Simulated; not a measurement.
input.yaml

```yaml
crystal:
  lattice:
    - [3.6912963862, 0.0, 0.0]
    - [-1.8456481931, 3.1967564434, 0.0]
    - [0.0, 0.0, 6.073300566]
  atoms:
    - { symbol: Tm, position: [0.3333333333, 0.6666666667, 0.25], spin: 1.272 }
    - { symbol: Tm, position: [0.6666666667, 0.3333333333, 0.75], spin: -1.266 }
hamiltonian:
  xc: revpbe
  pseudopotentials:
    kind: paw
    paw:
      Tm: "pseudopotentials/Tm.paw"
basis:
  ecutwfc: 420
  fft_grid_basis: typed
kpoints:
  mp_grid: { grid: [13, 13, 7], shift: [0, 0, 0] }
magnetization:
  spin_polarized: true
scf:
  occupations: { method: fermi_dirac, width: 0.05 }
output:
  stress: true
```

and its output:

```
Warning: where an SCF of this run starts from atoms to list the orders of its open shells, Tm (site 0, from 0) starts with 1.50 μB on its 4f shell, in the place of the 1.27 μB that the deck gives it: an open f shell starts with all that it can hold by Hund's first rule. To start from spheres of the given moment, type scf.initial_density.shell_occupations: []
Warning: where an SCF of this run starts from atoms to list the orders of its open shells, Tm (site 1, from 0) starts with -1.50 μB on its 4f shell, in the place of the -1.27 μB that the deck gives it: an open f shell starts with all that it can hold by Hund's first rule. To start from spheres of the given moment, type scf.initial_density.shell_occupations: []
Engine: dft, x86_64-unknown-linux-gnu
Pseudopotentials: kind: paw
Pseudopotential: Tm, paw, valence charge 23, recommended cutoff 420 eV (normal) 
Functional definition: revPBE
  parameter kappa = 1.245
  parameter beta = 0.06672455060314922
  exchange = pbe_x(kappa = kappa, mu = beta*pi^2/3)
  correlation = pbe_c(beta = beta)
Crystal: 2 atoms, lattice volume = 71.666 Å³
Basis set: ecut = 420 eV, 1389 PW (Γ)
Bands: 30, of which v1, the nominal top of the filled ones, is band 23 counted from 1 (22 counted from 0)
Symmetry: 12 space group operations
Space group: P-6m2 (ITA 187), of the structure as read, at distance tolerance 4.2e-5 Å
Magnetic group: BNS 187.209 (UNI 1439), of the structure as read, at distance tolerance 4.2e-5 Å
k-points: 84 of 1183 (time reversal used)
Non-local potential: Tm, projectors of the file, l = 0: 3, l = 1: 2, l = 2: 2, l = 3: 3
PAW form: soft (Blöchl's): semilocal exchange-correlation on the pseudo side does not see the compensation charge
PAW frozen core: Tm, regenerated for the run's functional, and the local potential with it (the file was generated under x = pbe(κ = 0.804, μ = 0.2195149727645171), c = pbe(β = 0.06672455060314922))
PAW one-centre angular grid: Tm, 590 points (default); XC on 64 Gauss nodes
Initial density: superposition of atomic densities (chi_scale 0.1, normalization cell)
Starting moments: Σ|m| = 2.538 μB on 2 of 2 sites
Initial wavefunctions: pseudopotential atomic-orbital guess
Functional: x = revpbe(κ = 1.245, μ = 0.2195149727645171), c = pbe(β = 0.06672455060314922)
SCF iter   1: F=—  HF=-25840.080915 eV  |F-HF|=—  |Δ(HF+E_count)|=         —  Δρ=1.09e-2 (↑1.09e-2 ↓1.09e-2)  dr2=1.18e-1  dr2_m=5.53e-2  M=0.000 μB ∫|m|=2.787 μB  β_m=0.30  ethr=3.10e-3  ⟨swp⟩=5.2  Hψ=20540  notcnv=0  defer=2
Mixer restart at iter 1: flushing history
spin=Collinear: Kerker preconditioning applied to the charge; magnetization (m = ρ↑ − ρ↓) channel mixes plain (no charge-response kernel on spin).
SCF iter   2: F=—  HF=-25840.236281 eV  |F-HF|=—  |Δ(HF+E_count)|=   1.55e-1  Δρ=8.69e-3 (↑8.69e-3 ↓8.67e-3)  dr2=5.39e-2  dr2_m=4.09e-2  M=0.000 μB ∫|m|=2.754 μB  β_m=0.65  ethr=2.56e-4  ⟨swp⟩=3.2  Hψ=11801  notcnv=0  defer=64
...
SCF iter  55: F=—  HF=-25840.151579 eV  |F-HF|=—  |Δ(HF+E_count)|=   3.28e-6  Δρ=4.22e-5 (↑1.43e-5 ↓4.22e-5)  dr2=5.63e-7  dr2_m=3.38e-7  M=0.009 μB ∫|m|=2.594 μB  β_m=0.87  ethr=1.09e-9  ⟨swp⟩=3.5  Hψ=42809  notcnv=0  defer=136
SCF iter  56: F=—  HF=-25840.151580 eV  |F-HF|=—  |Δ(HF+E_count)|=   5.61e-7  Δρ=7.57e-5 (↑8.49e-6 ↓7.57e-5)  dr2=1.45e-6  dr2_m=9.42e-7  M=0.009 μB ∫|m|=2.594 μB  β_m=0.59  ethr=1.09e-9  ⟨swp⟩=10.7  Hψ=156941  notcnv=0  recentre
SCF iter  57: F=—  HF=-25840.151585 eV  |F-HF|=—  |Δ(HF+E_count)|=   5.81e-6  Δρ=4.57e-5 (↑1.00e-5 ↓4.57e-5)  dr2=3.27e-7  dr2_m=4.17e-7  M=0.009 μB ∫|m|=2.594 μB  ethr=1.09e-9  ⟨swp⟩=2.9  Hψ=82622  notcnv=0
Mixer restart at iter 57: flushing history
iteration 57: the SCF's residuals had fallen too slowly under its mixing. It goes on by minimising its free energy, and can end on another state than longer mixing would; under `scf.algorithm: density_mixing` no SCF does so, but by `scf.convergence.dm_fallback`
SCF iter  58: F=—  HF=-25840.151590 eV  |F-HF|=—  |Δ(HF+E_count)|=   4.92e-6  Δρ=1.91e-5 (↑1.91e-5 ↓5.46e-6)  dr2=2.27e-7  dr2_m=4.68e-8  M=0.009 μB ∫|m|=2.594 μB  ethr=7.11e-10  ⟨swp⟩=2.7  Hψ=138795  notcnv=0
SCF iter  59: F=—  HF=-25840.151590 eV  |F-HF|=—  |Δ(HF+E_count)|=   1.88e-9  Δρ=8.19e-6 (↑8.19e-6 ↓6.46e-6)  dr2=8.30e-8  dr2_m=1.73e-8  M=0.009 μB ∫|m|=2.594 μB  ethr=2.17e-10  ⟨swp⟩=3.7  Hψ=87306  notcnv=0
SCF iter  60: F=-25840.151590 eV  HF=-25840.151590 eV  |F-HF|=1.75e-8  |Δ(HF+E_count)|=   9.81e-8  Δρ=3.75e-6 (↑3.50e-6 ↓3.75e-6)  dr2=2.15e-8  dr2_m=3.75e-9  M=0.009 μB ∫|m|=2.594 μB  ethr=1.80e-10  ⟨swp⟩=3.3  Hψ=89095  notcnv=0
SCF iter  61: F=-25840.151590 eV  HF=-25840.151590 eV  |F-HF|=1.75e-8  |Δ(HF+E_count)|=  1.09e-11  Δρ=3.75e-6 (↑3.50e-6 ↓3.75e-6)  dr2=2.15e-8  dr2_m=3.75e-9  M=0.009 μB ∫|m|=2.594 μB  ethr=4.68e-11  ⟨swp⟩=3.1  Hψ=86564  notcnv=0
SCF 2 converged in 61 iterations: F = -25840.151590 eV  dr2 = 2.15e-8
Symmetry: 1 space group operations
k-points: 592 of 1183 (time reversal used)
Initial density: read from a saved state, or passed on in memory by an earlier SCF of this step, an earlier step, the calling program or the single point that the run made first
Starting moments: Σ|m| = 2.538 μB on 2 of 2 sites; this step starts from the density that it was given
Initial wavefunctions: those read from a saved state, or passed on in memory by an earlier step or the calling program
iter 1 solved again at ethr=4.69e-11 eV; its pass at ethr=2.17e-6 eV (dr2=2.16e-8 eV) is discarded
SCF iter   1: F=—  HF=-25840.151590 eV  |F-HF|=—  |Δ(HF+E_count)|=         —  Δρ=3.76e-6 (↑3.50e-6 ↓3.76e-6)  dr2=2.16e-8  dr2_m=3.75e-9  M=0.009 μB ∫|m|=2.594 μB  ethr=4.69e-11  ⟨swp⟩=1.0  Hψ=203240  notcnv=0
spin=Collinear: Kerker preconditioning applied to the charge; magnetization (m = ρ↑ − ρ↓) channel mixes plain (no charge-response kernel on spin).
SCF iter   2: F=—  HF=-25840.151655 eV  |F-HF|=—  |Δ(HF+E_count)|=   6.42e-5  Δρ=1.15e-3 (↑9.62e-4 ↓1.15e-3)  dr2=1.10e-3  dr2_m=3.32e-4  M=0.005 μB ∫|m|=2.582 μB  ethr=2.17e-6  ⟨swp⟩=2.0  Hψ=187545  notcnv=0
SCF iter   3: F=—  HF=-25840.151593 eV  |F-HF|=—  |Δ(HF+E_count)|=   6.14e-5  Δρ=1.04e-3 (↑1.04e-3 ↓7.38e-4)  dr2=1.07e-3  dr2_m=2.65e-4  M=0.020 μB ∫|m|=2.592 μB  ethr=2.17e-6  ⟨swp⟩=1.0  Hψ=75776  notcnv=0
SCF iter   4: F=—  HF=-25840.151588 eV  |F-HF|=—  |Δ(HF+E_count)|=   5.00e-6  Δρ=1.77e-4 (↑1.77e-4 ↓1.63e-4)  dr2=4.01e-5  dr2_m=9.46e-6  M=0.011 μB ∫|m|=2.594 μB  ethr=2.17e-6  ⟨swp⟩=1.0  Hψ=75776  notcnv=0
SCF iter   5: F=—  HF=-25840.151589 eV  |F-HF|=—  |Δ(HF+E_count)|=   2.09e-7  Δρ=3.47e-5 (↑3.47e-5 ↓3.46e-5)  dr2=1.59e-6  dr2_m=3.86e-7  M=0.009 μB ∫|m|=2.594 μB  ethr=1.61e-7  ⟨swp⟩=1.1  Hψ=76063  notcnv=0
SCF iter   6: F=—  HF=-25840.151590 eV  |F-HF|=—  |Δ(HF+E_count)|=   1.39e-6  Δρ=1.16e-5 (↑4.22e-6 ↓1.16e-5)  dr2=1.11e-7  dr2_m=2.34e-8  M=0.009 μB ∫|m|=2.594 μB  ethr=6.63e-9  ⟨swp⟩=2.0  Hψ=122934  notcnv=0
SCF iter   7: F=—  HF=-25840.151591 eV  |F-HF|=—  |Δ(HF+E_count)|=   5.79e-7  Δρ=1.49e-5 (↑1.38e-5 ↓1.49e-5)  dr2=2.73e-7  dr2_m=6.21e-8  M=0.009 μB ∫|m|=2.594 μB  ethr=4.33e-10  ⟨swp⟩=2.0  Hψ=127999  notcnv=0
SCF iter   8: F=—  HF=-25840.151591 eV  |F-HF|=—  |Δ(HF+E_count)|=  8.80e-10  Δρ=5.64e-6 (↑5.64e-6 ↓4.63e-6)  dr2=3.44e-8  dr2_m=8.54e-9  M=0.009 μB ∫|m|=2.594 μB  ethr=2.17e-10  ⟨swp⟩=1.1  Hψ=76621  notcnv=0
```

The run was cut off at its time limit.

Open f shells have many self-consistent states, so the state found may not be the lowest.

Cost: the revPBE equation of state behind this (2 atoms in its input) was stopped at its time limit after 16 min of wall time on 4 threads (processor not recorded). The program was a development build.
